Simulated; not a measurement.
TiPdS2: reading a single point

```
CELL_PARAMETERS angstrom
4.36188 0.00000 0.00000
0.00788 -3.87526 0.00000
0.00000 0.00000 22.23983
ATOMIC_POSITIONS crystal
Ti 0.78864 0.25874 0.61772
Ti 0.24445 0.76385 0.37290
Pd 0.24363 0.78060 0.52464
Pd 0.73738 0.27949 0.45348
S 0.76996 0.74902 0.51715
S 0.23377 0.22842 0.48835
S 0.25513 0.74609 0.63466
S 0.73821 0.27363 0.36534
```

Method: PBE, dipole correction along c, no spin polarisation; PAW, plane waves to 420 eV, 4×5×1 (shifted by 0.5, 0, 0 steps) mesh, fermi-dirac occupations (width 0.1 eV), atoms fixed.

Problem. What is the formation energy?

Solution. 0.61 eV an atom against the elements' usual phases (free molecules for gases, crystals otherwise, with no correction for O₂ or N₂), so at this geometry it isn't bound against them. Relaxing would lower it.

Problem. Which atom feels the largest force, and which way?

Solution. The largest is on S8: 8.36 eV/Å, components (-0.14, 0.10, -8.36). It makes 179° with the line to a nearest neighbour, Pd4 at 1.96 Å, pointing away from it.

Problem. Is there a gap?

Solution. It is a metal, with about 13 states/eV a cell as the mean within 0.25 eV of the Fermi level, mostly Ti d (81 %).

Origin: a slab in vacuum, so it need not be a known compound. Caveats: the exchange-correlation potential is rough where the density is thin; many states at the Fermi level without spin polarisation, so a magnetic state may lie lower; the k mesh is coarse if the cell is a metal; atoms or cell far from equilibrium; stress is the mean over slab and vacuum.

The run behind this (8 atoms in its input) took 31 s of wall time on 2 threads (processor not recorded). The program was a development build.
